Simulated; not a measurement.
## Ta2CN: from a trial structure to a relaxed crystal

The calculation used DFT PBE, scalar-relativistic, plane waves, PAW.

The start puts Ta2CN on the layered alpha-NaFeO2 structure type (R-3m, No. 166), with C in place of Na, N in place of Fe, Ta in place of O, at a guessed volume.

The final relaxation ran on this input, with the default PAW datasets:

```yaml
crystal:
  lattice:
    - [1.5723402514, 0.9077910674, 5.183516096]
    - [-1.5723402514, 0.9077910674, 5.183516096]
    - [0.0, -1.8155821348, 5.183516096]
  atoms:
    - { symbol: Ta, position: [0.256605292, 0.256605292, 0.256605292] }
    - { symbol: Ta, position: [0.743394708, 0.743394708, 0.743394708] }
    - { symbol: C, position: [0.0, 0.0, 0.0] }
    - { symbol: "N", position: [0.5, 0.5, 0.5] }
basis:
  ecutwfc: 420
kpoints:
  mp_grid: { grid: [18, 18, 18] }
hamiltonian:
  xc: pbe
scf:
  occupations: { method: gaussian, width: 0.1 }
output:
  forces: true
  stress: true
  eigenvalues: true
relax:
  adjacent_minimum: "off"
  f_tol: 0.01
  max_steps: 80
  cell: { stress_tol: 0.05 }
```

Launched as:

```bash
dft run input.yaml --threads 1 --pin off --max-ram 2560MiB --backend cpu --events-out ev --progress --plain --runs-dir out
```

Time: 2 min on 1 thread of Arm Neoverse V2, with other jobs on the host, peak memory 0.72 GiB.

End of the output:

```
SCF converged after 5 iterations
Free energy (F): -20502.546951 eV
Harris-Foulkes:  -20502.546951 eV  (|F-HF|=1.46e-11)
Internal energy: -20502.541015 eV  (E = F + TS)
E sigma→0 (E₀):  -20502.543983 eV
Entropy (-TS):   -0.005936 eV (-1.484 meV/atom)
Fermi energy:    20.260309 eV
--- Per-component energies (eV) ---
  E_band       = -126.115244
  E_kinetic    = 956.267225
  E_local      = -1184.187764  (includes V_loc(G=0)·N_el)
  E_nonlocal   = 100.982462
  E_hartree    = 400.628256
  E_xc         = -547.960828
  E_vxc        = -547.996653  (∫ρ·V_xc dr)
  E_paw        = -17020.039480  (= ΣΔE_a)
  E_vpaw       = -252.437412  (= ΣTr[D̂ρ^β])
  E_aug_tail   = 0.000373  (compensation charges beyond the density's cutoff)
  E_ewald      = -3208.231258
  E_smearing   = -0.005936  (= −TS)
  E_closure    = 0.000000  (closes the sum)
  Σ components = -20502.546951   (vs F -20502.546951, Δ=0.00e0)
--- Forces (eV/Å), atoms counted from 1 ---
  atom   1  Ta     0.00000000     0.00000000    -0.00213314
  atom   2  Ta     0.00000000     0.00000000     0.00213314
  atom   3  C      0.00000000     0.00000000     0.00000000
  atom   4  N      0.00000000     0.00000000     0.00000000
  max |Σ_I F_I| component: 9.25e-18 eV/Å
--- Stress (GPa, compression-positive) ---
        0.042450       0.000000       0.000000
        0.000000       0.042450       0.000000
        0.000000       0.000000       0.000433
  P = ⅓ Tr σ = 0.0284 GPa (0.284 kbar)
--- Relaxed structure (4 steps of the walk, 3 accepted, 1 SCFs on fresh bases) ---
  F+E_penalty+E_count = -20502.54695087 eV   max|allowed force component| = 2.133e-3 eV/Å   (the final SCF, on the basis selected at the relaxed cell)
  cell:  # Å, volume = 44.4046 Å³
    - [1.575895, 0.909843, 5.161579]
    - [-1.575895, 0.909843, 5.161579]
    - [0.000000, -1.819686, 5.161579]
  atoms:
    - { symbol: Ta, position: [0.256847, 0.256847, 0.256847] }
    - { symbol: Ta, position: [0.743153, 0.743153, 0.743153] }
    - { symbol: C, position: [0.000000, 0.000000, 0.000000] }
    - { symbol: N, position: [0.5, 0.5, 0.5] }
```

Absolute energies hang on the potentials; compare differences alone.

The result has space group R-3m (No. 166). Ta has 3 C at 2.17 Å and 3 N at 2.29 Å; C has 6 Ta at 2.17 Å; N has 6 Ta at 2.29 Å.

Against the elements it lies at -0.77 eV/atom. The zero of energy is the elements' standard structures at the same level (N₂ as a molecule); no fitted shifts are applied.

The k mesh leaves about 4 meV/atom of noise in metals. Spin–orbit coupling is left out.

A structure relaxed within its symmetry needn't be a true minimum.